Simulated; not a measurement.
# ZnCdSe2: a single-point run

Aim: a sound single-point run of ZnCdSe2. The structure is shown as the input types it. The cell is built on a prototype (ordering on zincblende) and needn't be the phase found in nature.

Computed with an electronic-structure code (density functional or hybrid calculation with the settings of its input, plane waves (as first typed), unless a step's input says otherwise).

3 further runs of the same task are left out: 3 that didn't finish.

### Step 1. Starting point

It takes space group P-4m2 (No. 115, tetragonal). The conventional cell has a = 4.151 Å, b = 4.151 Å, c = 5.955 Å, α = 90.00°, β = 90.00°, γ = 90.00°. Zn (site symmetry -4m2) has 4 Se at 2.47 Å as nearest neighbours. Se (site symmetry 2mm) has 2 Zn at 2.47 Å and 2 Cd at 2.64 Å as nearest neighbours. Cd (site symmetry -4m2) has 4 Se at 2.64 Å as nearest neighbours.

As a file:

```xyz
4
Lattice="4.1506 0.0000 0.0000 0.0000 4.1506 0.0000 0.0000 0.0000 5.9548" Properties=species:S:1:pos:R:3 pbc="T T T"
Zn    0.0000    0.0000    0.0000
Se    0.0000    2.0753    1.3470
Cd    2.0753    2.0753    2.9774
Se    2.0753    0.0000    4.6078
```

### Step 2. The calculation

The input, input.yaml:

```yaml
crystal:
  lattice:
    - [4.1506020747, 0.0, 0.0]
    - [0.0, 4.1506020747, 0.0]
    - [0.0, 0.0, 5.9547743167]
  atoms:
    - { symbol: Zn, position: [0.0, 0.0, 0.0] }
    - { symbol: Se, position: [0.0, 0.5, 0.2262045898] }
    - { symbol: Cd, position: [0.5, 0.5, 0.5] }
    - { symbol: Se, position: [0.5, 0.0, 0.7737954102] }
kpoints:
  mp_grid: { grid: [4, 4, 4] }
hamiltonian:
  xc: r2scan
scf:
  occupations: { method: fixed }
  n_extra_bands: 5
  max_iter: 72
output:
  forces: true
  stress: true
  eigenvalues: true
basis:
  ecutwfc: 120
```

Run with:

```console
> dft run input.yaml --threads 4 --pin off --max-ram 3686MiB --backend cpu --events-out ev --progress --plain --runs-dir out
```

Q: Will this input give a usable result? If not, why, and what should change?

The run converged and reported no error, with warnings (cutoff below recommended, metallic iterate, unresolved pair at count). It gives a pressure of -35 GPa, which is large.

The suspect setting: basis.ecutwfc is 120. The cutoff lies far under what these potentials need. The potentials' recommended cutoff is 500 eV.

Run again and compare: delete basis.ecutwfc (the default then holds).

Cost: of two timed runs behind this (inputs of 4 atoms), the shorter took 1.9 s of wall time and the longer 7.7 s, on 4 threads of Arm Neoverse N1. Among them: r2SCAN single point, 7.7 s. The hosts were shared, so the times are rough. The program was a development build.
